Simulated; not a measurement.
Level of theory: DFT PBE, scalar-relativistic, plane waves, PAW, and for the lanthanide a 4f-in-core norm-conserving potential. Settings: cutoff 690 eV, Γ-centred meshes spaced at most about 0.3 Å⁻¹, and about 0.25 Å⁻¹ or finer for metals (2π included), Gaussian smearing. No spin polarisation.

All energies are static (0 K, no zero-point motion).

Two forms of Ba2Ho3Te were relaxed alike.

A. Space group P-3m1 (No. 164), trigonal, a = 5.523 Å, c = 9.858 Å. Ba is surrounded by 3 Te at 3.61 Å, 1 Ho at 3.85 Å, 3 Ho at 4.12 Å, 3 Ho at 4.54 Å and 3 Ba at 4.66 Å; Ho on a site of symmetry 3m is surrounded by 6 Ho at 3.25–3.42 Å, 1 Ba at 3.85 Å and 3 Ba at 4.12 Å; around Ho on a site of symmetry -3m lie 6 Ho at 3.25 Å and 6 Ba at 4.54 Å; Te has 6 Ba at 3.61 Å.

B. Space group R-3m (No. 166), trigonal, a = 6.979 Å, c = 15.972 Å. Ba is surrounded by 9 Ho at 3.91–4.01 Å, 1 Ba at 3.95 Å, 3 Te at 4.09 Å and 3 Ba at 4.26 Å; around Ho lie 2 Te at 3.34 Å, 4 Ho at 3.49 Å and 6 Ba at 3.91–4.01 Å; Te is surrounded by 6 Ho at 3.34 Å and 6 Ba at 4.09 Å.

**Question.** Which is lower in energy, and by how much?

**Answer.** A is lower, by 23 meV/atom. A has space group P-3m1 (No. 164), 43.4 Å³/atom and no gap on its mesh; B has space group R-3m (No. 166), 37.4 Å³/atom and no gap. Counting Ba or Ho atoms around Te (for each partner element, those within 1.25 times its shortest distance or 1.15 times the sum of covalent radii, where it is the nearest in units of that sum or under 1.3; a plus sign parts groups by distance over the sum of covalent radii), A has Te 6 and B has Te 6+6. The lower one is the more open, so pressure narrows the difference. Both come from invented guesses.

For metals, differences of a few meV/atom aren't resolved. These runs have no spin–orbit coupling, which can matter for Te. Cells relaxed within their symmetry can be saddle points.

The lanthanide is trivalent by construction, without f bands, f moments or other valences.
